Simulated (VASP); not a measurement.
Wanted: the native input for a VASP 6.6.1 run.

| Property | Result |
| --- | --- |
| Task | single point |
| Functional | PBE |
| Potentials or basis | VASP PAW PBE potentials, release 64 (Sn_d, Te) |
| Cutoff | 520 eV |
| k mesh | 10 × 10 × 10 |
| Occupations | gaussian, width 0.1 eV |
| Spin | no spin polarisation |
| Dipole correction | no |
| Further INCAR settings | ALGO = Fast; EDIFF = 1e-07; NBANDS = 20 |

The structure of SnTe2 lies in POSCAR:

```
SnTe2
1.0
    3.0305486376     -4.1610534917      0.0000000000
    3.0305486376      4.1610534917      0.0000000000
    0.0000000000      0.0000000000      4.2041630789
Sn Te
1 2
Direct
    0.0000000000      0.0000000000      0.5000000000
    0.7203971848      0.2796028152      0.0000000000
    0.2796028152      0.7203971848      0.0000000000
```

The cell was built by a generator and needn't be a form met in nature.

The input as run:

INCAR

```
SYSTEM = SnTe2
PREC = Accurate
ENCUT = 520
EDIFF = 1E-7
ISMEAR = 0
SIGMA = 0.1
LREAL = .FALSE.
LASPH = .TRUE.
NELM = 100
ALGO = Fast
ISIF = 2
LWAVE = .FALSE.
LCHARG = .FALSE.
GGA = PE
NBANDS = 20
```

KPOINTS

```
Automatic mesh
0
G
  10 10 10
  0 0 0
```

Potentials or basis: VASP PAW PBE potentials, release 64 (Sn_d, Te).

Command:

```sh
$ cat potpaw_PBE.64/Sn_d/POTCAR potpaw_PBE.64/Te/POTCAR > POTCAR
$ mpirun -np 1 vasp_std > vasp.out
```

Results of the run:

| Property | Result |
| --- | --- |
| Pressure | 0.0 GPa |
| Largest force | 0.005 eV/Å |
| Band gap on the k mesh | none (metal or under the smearing width) |

Wall time 5.9 min on 1 thread of AMD EPYC 7R13 Processor (Zen 3), on a shared host, peak memory 0.47 GiB.
